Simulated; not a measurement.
The numbers come from plane-wave PAW DFT: PBE, spin-orbit coupling, 420 eV, 6×6×4 Γ-centred k points, fermi-dirac occupations (width 0.1 eV). Nothing was relaxed.

Computed maps in the lattice plane spanned by a (left to right, 4.40 Å, 13 points from zero) and b (bottom to top, 4.40 Å, 13 points from zero), 90° apart, at height 0.000 along c. The fields are smooth PAW ones with compensation charges, not the true ones near nuclei.

Valence density. Digits on a logarithmic scale: 0 up to 0.03 e/Å³, each further digit a factor of 1.6, 9 from 1.3 e/Å³ up:
```
9984222222489
9853112211358
5432233332234
2212356653212
2213589985312
2223699996322
2223699996322
2213589985312
2212356653212
5432233332234
9853112211358
9984222222489
9995222222599
```

**Question.** The cell is PbIF. Which atoms lie within 0.2 Å of this plane, and where (fractions of a and b)?

**Answer.** F at (0.50, 0.50), F at (0.00, 0.00). The whole cell:
```yaml
crystal:
  lattice:
    - [4.39848, 0.00000, 0.00000]
    - [0.00000, 4.39848, 0.00000]
    - [0.00000, 0.00000, 7.98672]
  atoms:
    - { symbol: Pb, position: [0.00000, 0.50000, 0.19500] }
    - { symbol: Pb, position: [0.50000, 0.00000, 0.80500] }
    - { symbol: I, position: [0.00000, 0.50000, 0.65000] }
    - { symbol: I, position: [0.50000, 0.00000, 0.35000] }
    - { symbol: F, position: [0.50000, 0.50000, 0.00000] }
    - { symbol: F, position: [0.00000, 0.00000, 0.00000] }
```

The state carries no moments; the state need not be the lowest.

Origin: a known structure type with other elements, at an estimated volume, so it need not be a known compound.

Run time: the run behind this (6 atoms in its input) took 3.4 min of wall time on 2 threads (processor not recorded). The program was a development build.
